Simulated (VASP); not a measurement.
# BeTe: G0W0 on PBE, by tags set and frequency points

BeTe, F-43m (no. 216), 2 atoms in the cell. PBE, GW; PAW potentials Te_GW, Be_GW (PBE set).

| Tags set | Frequency points | Quasiparticle gap on the mesh (eV) | Gap of the starting point on the mesh (eV) | Quasiparticle gap at the zone centre (eV) | Starting gap at the zone centre (eV) | Correction of the gap between the band edges on the mesh (eV) | Time (s) |
|---|---|---|---|---|---|---|---|
| NOMEGA = 48, OMEGAMAX left out | 48 | 2.67 | 1.84 | 4.61 | 3.56 | 0.83 | 16 |
| NOMEGA = 48, OMEGAMAX = 30 | 48 | 2.70 | 1.84 | 4.64 | 3.56 | 0.86 | 18 |
| NOMEGA = 96, OMEGAMAX left out | 96 | 2.65 | 1.84 | 4.59 | 3.56 | 0.81 | 17 |
| NOMEGA = 96, OMEGAMAX = 30 | 96 | 2.65 | 1.84 | 4.59 | 3.56 | 0.81 | 18 |
| NOMEGA = 96, OMEGAMAX = 20 | 96 | 2.65 | 1.84 | 4.59 | 3.56 | 0.81 | 19 |
| NOMEGA = 96, OMEGAMAX = 60 | 96 | 2.69 | 1.84 | 4.63 | 3.56 | 0.85 | 18 |
| NOMEGA = 200, OMEGAMAX left out | 200 | 2.64 | 1.84 | 4.59 | 3.56 | 0.80 | 21 |
| NOMEGA = 200, OMEGAMAX = 30 | 200 | 2.65 | 1.84 | 4.59 | 3.56 | 0.81 | 24 |

Limits: spin-orbit coupling is left out, which can change the gap by several tenths of an eV or more with Te; the gaps are those between levels on the mesh, so a band edge that lies off it isn't seen.

## Input of the first row

INCAR.step1:
```
PREC = Accurate
ENCUT = 300
ISMEAR = 0
SIGMA = 0.05
LASPH = True
LREAL = False
GGA = PE
ALGO = Normal
EDIFF = 1E-8
NELM = 150
LWAVE = True
LCHARG = False
KPAR = 4
```

INCAR.step2, as INCAR.step1 but for:
```
- ALGO = Normal
- NELM = 150
+ ALGO = Exact
+ NELM = 1
+ ISTART = 1
+ NBANDS = 196
+ LOPTICS = True
```

INCAR.step3:
```
PREC = Accurate
ENCUT = 300
ISMEAR = 0
SIGMA = 0.05
LASPH = True
LREAL = False
GGA = PE
ALGO = EVGW0
NBANDS = 196
NBANDSGW = 8
ENCUTGW = 160
NOMEGA = 48
PRECFOCK = Fast
ISTART = 1
LWAVE = False
LCHARG = False
NELMGW = 1
KPAR = 4
```

KPOINTS:
```
k-points
0
Gamma
  4 4 4
```

POSCAR:
```
BeTe
1.0
    0.0000000000      2.7700000000      2.7700000000
    2.7700000000      0.0000000000      2.7700000000
    2.7700000000      2.7700000000      0.0000000000
Te Be
1 1
Direct
    0.7500000000      0.7500000000      0.7500000000
    0.0000000000      0.0000000000      0.0000000000
```

Commands (each step's output is kept before the next begins):
```
cat potpaw_PBE.64/Te_GW/POTCAR potpaw_PBE.64/Be_GW/POTCAR > POTCAR
cp INCAR.step1 INCAR
mpirun -np 4 vasp_std > vasp.out
cp INCAR.step2 INCAR
mpirun -np 4 vasp_std > vasp.out
cp INCAR.step3 INCAR
mpirun -np 4 vasp_std > vasp.out
```

Changes of the last row against the first:
```
(step 3)
- NOMEGA = 48
+ NOMEGA = 200
+ OMEGAMAX = 30
```

VASP 6.6.1 took 16 s on 4 cores (Intel Xeon 6975P-C (Granite Rapids)), a shared host.
